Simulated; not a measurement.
Method: DFT PBE, scalar-relativistic, plane waves, PAW. Settings: cutoff 420 eV, Γ-centred meshes spaced at most about 0.3 Å⁻¹, and about 0.25 Å⁻¹ or finer for metals (2π included), Gaussian smearing. No spin polarisation.

Temperature and zero-point effects are left out.

Two forms of Cd2BiO2 were relaxed alike.

A.

```cif
data_structure
_symmetry_space_group_name_H-M 'P6/mmm'
_symmetry_Int_Tables_number 191
_cell_length_a 4.3752
_cell_length_b 4.3752
_cell_length_c 7.1825
_cell_angle_alpha 90.000
_cell_angle_beta 90.000
_cell_angle_gamma 120.000
_cell_volume 119.07
loop_
_atom_site_label
_atom_site_type_symbol
_atom_site_symmetry_multiplicity
_atom_site_Wyckoff_symbol
_atom_site_fract_x
_atom_site_fract_y
_atom_site_fract_z
_atom_site_occupancy
Cd1 Cd 2 d 0.33333 0.66667 0.50000 1
Bi1 Bi 1 a 0.00000 0.00000 0.00000 1
O1 O 2 e 0.00000 0.00000 0.68479 1
```

B.

```cif
data_structure
_symmetry_space_group_name_H-M 'P6mm'
_symmetry_Int_Tables_number 183
_cell_length_a 4.4733
_cell_length_b 4.4733
_cell_length_c 8.0030
_cell_angle_alpha 90.000
_cell_angle_beta 90.000
_cell_angle_gamma 120.000
_cell_volume 138.69
loop_
_atom_site_label
_atom_site_type_symbol
_atom_site_symmetry_multiplicity
_atom_site_Wyckoff_symbol
_atom_site_fract_x
_atom_site_fract_y
_atom_site_fract_z
_atom_site_occupancy
Cd1 Cd 2 b 0.33333 0.66667 0.67523 1
Bi1 Bi 1 a 0.00000 0.00000 0.26384 1
O1 O 1 a 0.00000 0.00000 0.65312 1
O2 O 1 a 0.00000 0.00000 0.01823 1
```

Question: Which is lower in energy, and by how much?

Answer: B is lower, by 17 meV/atom. A has space group P6/mmm (No. 191), 23.8 Å³/atom and no gap on its mesh; B has space group P6mm (No. 183), 27.7 Å³/atom and no gap. Counting O atoms around Bi and Cd (those within 1.25 times the shortest such distance or 1.15 times the sum of covalent radii, 1.27 where that leaves under three; the shortest distance is added where it exceeds 1.18 times the sum of covalent radii), A has Cd 6 from 2.9 Å, Bi 2 and B has Cd 3 from 2.6 Å, Bi 1. Even the lower one lies +0.14 eV/atom against the reference forms of the elements (uncorrected), a margin that errors in the energy of the gaseous reference can exceed. In A, Cd has 3 Cd at 2.53 Å and 6 O at 2.85 Å; Bi is surrounded by 2 O at 2.26 Å; O has 1 Bi at 2.26 Å, 1 O at 2.65 Å and 6 Cd at 2.85 Å. In B, Cd has 3 Cd at 2.58 Å and 3 O at 2.59 Å; around Bi lie 1 O at 1.97 Å and 1 O at 3.12 Å; O on its first site is surrounded by 6 Cd at 2.59 Å, 1 O at 2.92 Å and 1 Bi at 3.12 Å; 1 more site not described. Both come from invented guesses. The lowest form computed isn't among them: it has space group P4/mmm (No. 123), 21.6 Å³/atom and lies 0.51 eV/atom below the best shown.

The k mesh leaves some 4 meV/atom of noise in the energy of each metallic cell. Weakly bound directions are ill-defined at this level, which has no dispersion term (P6mm), and this can change margins and order among such cells. Spin–orbit coupling, which can matter for Bi, is left out. In P6/mmm, P6mm an odd number of electrons in the primitive cell allows no gap without spin; a larger cell or a magnetic state could open one. Cells relaxed within their symmetry can be saddle points. Some candidate types were left out of the draw beforehand, so a known form may be missing.
